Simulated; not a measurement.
Level of theory: DFT PBE, scalar-relativistic, plane waves, PAW. All cells share a 420 eV cutoff and Γ-centred k meshes spaced at most about 0.3 Å⁻¹ (about 0.25 or finer for metals, 2π included). No spin polarisation in the final relaxations.

These are static total energies at zero pressure.

Compare these two cells of BeCd2S2, each relaxed at this level.

A.

```
CELL_PARAMETERS angstrom
3.70308 0.00000 0.00000
0.00000 3.70308 0.00000
0.00000 0.00000 7.02675
ATOMIC_POSITIONS crystal
Be 0.00000 0.00000 0.50000
Cd 0.50000 0.50000 0.00000
Cd 0.50000 0.50000 0.50000
S 0.00000 0.00000 0.78121
S 0.00000 0.00000 0.21879
```

B.

```
CELL_PARAMETERS angstrom
3.53382 0.00000 0.00000
-1.76691 3.06038 0.00000
0.00000 0.00000 12.05982
ATOMIC_POSITIONS crystal
Be 0.66667 0.33333 0.00000
Cd 0.00000 0.00000 0.64657
Cd 0.00000 0.00000 0.35343
S 0.66667 0.33333 0.50000
S 0.33333 0.66667 0.00000
```

Problem. Which is lower in energy, and by how much?

Solution. B is lower, by 100 meV/atom. A has space group P4/mmm (No. 123), 19.3 Å³/atom and no gap on its mesh; B has space group P-6m2 (No. 187), 26.1 Å³/atom and no gap. Counting S atoms around Be and Cd (those within 1.25 times the shortest such distance or 1.15 times the sum of covalent radii; the shortest distance is added where it is long for a bond; a slash parts the counts of unlike sites), A has Be 2, Cd 8 from 3.0 Å/8 from 3.3 Å and B has Be 3, Cd 3. Both come from invented guesses. A third cell relaxed alike, in P6_3/mmc, lies 16 meV/atom below the lower of the two.

Weakly bound directions are ill-defined at this level, which has no dispersion term (P-6m2), and this can change margins and order among such cells. Cells relaxed within their symmetry can be saddle points.

Cost: 3 of the runs behind this (PBE cell relaxation; inputs of 5 to 10 atoms) took 46 to 74 s of wall time each, on one thread of Intel Xeon Platinum 8259CL (Skylake/Cascade Lake). Launch command: `dft run input.yaml --threads 1 --pin off --max-ram 2560MiB --backend cpu --events-out ev --progress --plain --runs-dir out`. The hosts were shared, so the times are rough. The program was a development build.
